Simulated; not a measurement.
Two states of TiO

```
CELL_PARAMETERS angstrom
4.50185 2.25092 2.25092
2.25092 4.50185 2.25092
2.25092 2.25092 4.50185
ATOMIC_POSITIONS crystal
Ti 0.00000 0.00000 0.00000
Ti 0.50000 0.50000 0.50000
O 0.25000 0.25000 0.25000
O 0.75000 0.75000 0.75000
```

Method: PBE; PAW, plane waves to 420 eV, 7×7×7 Γ-centred mesh, fermi-dirac occupations (width 0.1 eV), atoms fixed.

State A: Ti1 up, Ti2 down (collinear spin). State B: no moments (collinear spin).

Which state is lower, and how do they differ?

State A is lower by 1.7 meV an atom at zero smearing; in free energy at this smearing B lies +0.8 meV an atom from A. So small a gap isn't resolved on this mesh where a state is a metal.

| state | free energy (meV/atom) | largest moment in a small sphere (μB) | net moment (μB/cell) | gap on mesh (eV) | pressure (GPa) | largest force (eV/Å) |
| --- | --- | --- | --- | --- | --- | --- |
| A | 0.0 | 0.41 | 0.00 | metal | -22.8 | 0.00 |
| B | 0.8 | 0.00 | 0.00 | metal | -23.6 | 0.00 |

Origin: a known structure type with other elements, at an estimated volume, so it need not be a known compound. Caveats: the k mesh is coarse if the cell is a metal; atoms or cell far from equilibrium; correlation that this level lacks may open a gap in such a compound.

Of two timed runs behind this (inputs of 4 atoms), the shorter took 35 s of wall time and the longer 36 s, on one thread (processor not recorded). The program was a development build.
